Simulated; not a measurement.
A free-standing GaSe-type monolayer of InSe: a relaxation of cell and atoms (PBEsol). It starts from the PBE minimum.

```yaml
crystal:
  lattice:
    - [4.0852975218, 0.0, 0.0]
    - [-2.0426487609, 3.5379714359, 0.0]
    - [0.0, 0.0, 33.7651760032]
  atoms:
    - { symbol: In, position: [0.3333333333, 0.6666666667, 0.3676088424] }
    - { symbol: In, position: [0.3333333333, 0.6666666667, 0.2839500299] }
    - { symbol: Se, position: [0.6666666667, 0.3333333333, 0.4053434179] }
    - { symbol: Se, position: [0.6666666667, 0.3333333333, 0.2462154544] }
  periodic: [true, true, false]
kpoints:
  mp_grid: { grid: [6, 6, 1] }
hamiltonian:
  xc: pbesol
scf:
  occupations: { method: fermi_dirac, width: 0.02 }
relax:
  f_tol: 0.005
  cell: {}
```

The trajectory has 7 recorded frames, each with positions in Å and forces in eV/Å. The last, and any step after a large change of cell, is solved on a basis re-selected at its cell; pressure is positive in compression.

Step 1: energy 0.0 meV/atom from step 1, largest force component 0.257 eV/Å
```xyz
4
Lattice="4.0853 0.0000 0.0000 -2.0426 3.5380 0.0000 0.0000 0.0000 33.7652" Properties=species:S:1:pos:R:3:forces:R:3 pbc="T T F"
In    0.0000    2.3586   12.4124    0.0000    0.0000    0.0269
In    0.0000    2.3586    9.5876    0.0000    0.0000   -0.0269
Se    2.0426    1.1793   13.6865    0.0000    0.0000   -0.2571
Se    2.0426    1.1793    8.3135    0.0000    0.0000    0.2571
```

Step 2 (rejected): energy +10.4 meV/atom from step 1, largest force component 0.505 eV/Å
```xyz
4
Lattice="4.0264 0.0000 0.0000 -2.0132 3.4870 0.0000 0.0000 0.0000 33.7652" Properties=species:S:1:pos:R:3:forces:R:3 pbc="T T F"
In    0.0000    2.3247   12.3194    0.0000    0.0000    0.5051
In    0.0000    2.3247    9.6806    0.0000    0.0000   -0.5051
Se    2.0132    1.1623   13.5261    0.0000    0.0000    0.4225
Se    2.0132    1.1623    8.4739    0.0000    0.0000   -0.4225
```

Q: Estimate where the relaxation ends.

A:
Step 3: energy -10.4 meV/atom from step 1, largest force component 0.026 eV/Å
```xyz
4
Lattice="4.0240 0.0000 0.0000 -2.0120 3.4849 0.0000 0.0000 0.0000 33.7652" Properties=species:S:1:pos:R:3:forces:R:3 pbc="T T F"
In    0.0000    2.3233   12.3880    0.0000    0.0000    0.0180
In    0.0000    2.3233    9.6120    0.0000    0.0000   -0.0180
Se    2.0120    1.1616   13.6592    0.0000    0.0000   -0.0260
Se    2.0120    1.1616    8.3408    0.0000    0.0000    0.0260
```

Step 4: energy -10.8 meV/atom from step 1, largest force component 0.008 eV/Å
```xyz
4
Lattice="4.0166 0.0000 0.0000 -2.0083 3.4785 0.0000 0.0000 0.0000 33.7652" Properties=species:S:1:pos:R:3:forces:R:3 pbc="T T F"
In    0.0000    2.3190   12.3874    0.0000    0.0000    0.0048
In    0.0000    2.3190    9.6126    0.0000    0.0000   -0.0048
Se    2.0083    1.1595   13.6599    0.0000    0.0000   -0.0077
Se    2.0083    1.1595    8.3401    0.0000    0.0000    0.0077
```

Step 5: energy -11.1 meV/atom from step 1, largest force component 0.018 eV/Å
```xyz
4
Lattice="3.9969 0.0000 0.0000 -1.9985 3.4614 0.0000 0.0000 0.0000 33.7652" Properties=species:S:1:pos:R:3:forces:R:3 pbc="T T F"
In    0.0000    2.3076   12.3855    0.0000    0.0000    0.0183
In    0.0000    2.3076    9.6145    0.0000    0.0000   -0.0183
Se    1.9985    1.1538   13.6692    0.0000    0.0000   -0.0083
Se    1.9985    1.1538    8.3308    0.0000    0.0000    0.0083
```

Step 6: energy -11.1 meV/atom from step 1, largest force component 0.001 eV/Å
```xyz
4
Lattice="3.9979 0.0000 0.0000 -1.9990 3.4623 0.0000 0.0000 0.0000 33.7652" Properties=species:S:1:pos:R:3:forces:R:3 pbc="T T F"
In    0.0000    2.3082   12.3865    0.0000    0.0000    0.0007
In    0.0000    2.3082    9.6135    0.0000    0.0000   -0.0007
Se    1.9990    1.1541   13.6683    0.0000    0.0000    0.0001
Se    1.9990    1.1541    8.3317    0.0000    0.0000   -0.0001
```

Step 7: energy -10.9 meV/atom from step 1, largest force component 0.001 eV/Å
```xyz
4
Lattice="3.9979 0.0000 0.0000 -1.9990 3.4623 0.0000 0.0000 0.0000 33.7652" Properties=species:S:1:pos:R:3:forces:R:3 pbc="T T F"
In    0.0000    2.3082   12.3865    0.0000    0.0000    0.0005
In    0.0000    2.3082    9.6135    0.0000    0.0000   -0.0005
Se    1.9990    1.1541   13.6683    0.0000    0.0000    0.0003
Se    1.9990    1.1541    8.3317    0.0000    0.0000   -0.0003
```

The walk took 6 steps and changed the area by -4.2 %. The last SCF, on a fresh basis, lies 10.9 meV an atom below the first. At the end: the sheet's in-plane cell has a = 3.998 Å, b = 3.998 Å (γ = 120.0°), and its outermost atoms lie 5.34 Å apart along the normal. In has 3 Se at 2.64 Å and 1 In at 2.77 Å; Se has 3 In at 2.64 Å.

Wall time 42 s on 1 × NVIDIA H100 80GB HBM3 with 2 threads of AMD EPYC 7R13 Processor (Zen 3) (shared host), load about 4.8 per core; peak host memory 1.4 GiB.

The cell comes from a prototype generator: it can be a known phase or a hypothetical one. Spin polarisation is off.
